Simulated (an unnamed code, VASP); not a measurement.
## Co: VASP beside the unnamed code

INCAR

```
PREC     = Accurate       # precision mode
ENCUT    = 600            # plane-wave cutoff, eV
EDIFF    = 1E-6           # SCF threshold, eV
ISMEAR   = -1             # smearing method
SIGMA    = 0.1            # smearing width, eV
LREAL    = False          # projectors in reciprocal space
LASPH    = True           # aspherical terms in the spheres
NELM     = 100            # most SCF steps
ALGO     = Normal         # electronic algorithm
ISIF     = 3              # what is computed and relaxed
LWAVE    = False          # write WAVECAR
LCHARG   = False          # write CHGCAR
GGA      = PS             # functional
IBRION   = 2              # ionic algorithm
NSW      = 80             # ionic steps
EDIFFG   = -0.01          # ionic threshold
```

File KPOINTS:

```
regular mesh
0
Gamma
  16 16 16
```

Contents of POSCAR:

```
Co
1.0
   -1.4041371717      1.4041371717      1.4041371717
    1.4041371717     -1.4041371717      1.4041371717
    1.4041371717      1.4041371717     -1.4041371717
Co
1
Direct
    0.0000000000      0.0000000000      0.0000000000
```

Input for the unnamed code:

```yaml
crystal:
  lattice:
    - [-1.4041371717, 1.4041371717, 1.4041371717]
    - [1.4041371717, -1.4041371717, 1.4041371717]
    - [1.4041371717, 1.4041371717, -1.4041371717]
  atoms:
    - { symbol: Co, position: [0.0, 0.0, 0.0] }
hamiltonian:
  xc: pbesol
  pseudopotentials:
    kind: paw
    paw:
      Co: "pseudopotentials/Co.paw"
basis:
  ecutwfc: 420
  fft_grid_basis: typed
kpoints:
  mp_grid: { grid: [16, 16, 16], shift: [0, 0, 0] }
magnetization:
  spin_polarized: false
scf:
  occupations: { method: fermi_dirac, width: 0.1 }
relax:
  max_steps: 60
  f_tol: 0.01
  cell: {}
```

The cell was built by a generator and needn't be a form met in nature.

Alike in both runs: task relaxation of cell and atoms; functional PBEsol; k mesh 16 × 16 × 16; occupations fermi-dirac, width 0.1 eV; no spin polarisation.

|  | VASP | unnamed code |
| --- | --- | --- |
| version | VASP 6.6.1 | unnamed code |
| potentials or method | VASP PAW PBE potentials, release 64 (Co) | plane waves (420 eV) with PAW, scalar-relativistic |
| plane-wave cutoff (eV) | 600 | 420 |
| valence electrons in the cell | 9 | 17 |

|  | VASP | unnamed code | unnamed code less VASP |
| --- | --- | --- | --- |
| relaxed volume (Å³/atom) | 10.10 | 10.13 | +0.038 |
| relaxed cell length with the largest relative difference (Å) | 2.358 | 2.361 | +0.0030 |
| energy change over the relaxation (meV/atom) | -67 | -62 | +4.8 |

The two sets of potentials don't hold the same shells in valence. The unnamed code warned: «pseudo_functional_mismatch».

Caveats: the PAW data sets were made with another functional, which shifts forces and pressure a little (VASP); the run has no spin polarisation. Spin polarisation is off, so any magnetic state and its effect on volume and gap are missing.
